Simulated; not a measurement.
All numbers below come from an electronic-structure code, DFT PBE, scalar-relativistic, plane waves, PAW. Settings: cutoff 420 eV, Γ-centred meshes spaced at most about 0.3 Å⁻¹, and about 0.25 Å⁻¹ or finer for metals (2π included), Gaussian smearing. No spin polarisation.

Each guess is relaxed in cell and atoms at zero pressure, on a coarse mesh first where it starts far from rest and then on a converged one. The steps can't lower the symmetry of the start, but it can rise. Energies are static (0 K, no zero-point motion).

Two unrelaxed guesses for LaF4:

Guess 1.

```yaml
crystal:
  lattice:
    - [-2.08963, 2.08963, 5.21354]
    - [2.08963, -2.08963, 5.21354]
    - [2.08963, 2.08963, -5.21354]
  atoms:
    - { symbol: La, position: [0.00000, 0.00000, 0.00000] }
    - { symbol: F, position: [0.75000, 0.25000, 0.50000] }
    - { symbol: F, position: [0.25000, 0.75000, 0.50000] }
    - { symbol: F, position: [0.39572, 0.39572, 0.00000] }
    - { symbol: F, position: [0.60428, 0.60428, 0.00000] }
```

Guess 2.

```yaml
crystal:
  lattice:
    - [0.00000, 3.57409, 3.95559]
    - [3.35934, 0.00000, 3.95559]
    - [3.35934, 3.57409, 0.00000]
  atoms:
    - { symbol: La, position: [0.50000, 0.50000, 0.50000] }
    - { symbol: F, position: [0.00000, 0.50000, 0.00000] }
    - { symbol: F, position: [0.50000, 0.00000, 0.50000] }
    - { symbol: F, position: [0.78796, 0.78796, 0.21204] }
    - { symbol: F, position: [0.21204, 0.21204, 0.78796] }
```

**Question.** Which guess leads to the lower structure, and by how much?

**Answer.** Guess 2 ends lower, by 223 meV/atom. Guess 1: I4/mmm at 18.2 Å³/atom → I4/mmm at 14.5 Å³/atom; Guess 2: Fmmm at 19.0 Å³/atom → Fmmm at 15.2 Å³/atom. Counting F atoms around La (those within 1.25 times the shortest such distance or 1.15 times the sum of covalent radii; a plus sign parts nearer from farther groups), the end of guess 1 has La 2+8 and the end of guess 2 has La 6. End of guess 1. Conventional cell: a = 4.677 Å, c = 6.650 Å. La is surrounded by 2 F at 2.20 Å and 8 F at 2.87 Å; around F on a site of symmetry -4m2 lie 4 F at 2.40 Å and 4 La at 2.87 Å; F on a site of symmetry 4mm is surrounded by 1 La at 2.20 Å, 1 F at 2.25 Å and 4 F at 2.40 Å. End of guess 2. Conventional cell: a = 4.237 Å, b = 7.141 Å, c = 10.029 Å. La is surrounded by 6 F at 2.40–2.42 Å; F on a site of symmetry 2/m is surrounded by 2 F at 2.12 Å and 2 F at 2.58 Å (long contacts); around F on a site of symmetry m2m lie 5 F at 2.34–2.58 Å and 3 La at 2.40–2.42 Å.

Ends held by symmetry can be saddle points. Neither end is the lowest form computed: that has space group Im-3m (No. 229) and lies 170 meV/atom below the better end. In Fmmm, I4/mmm an odd number of electrons in the primitive cell allows no gap without spin; a larger cell or a magnetic state could open one. A magnetic state wasn't ruled out in cells without spin, among them Fmmm, I4/mmm. Some types were kept out of the candidates beforehand, so the set may lack a known form.
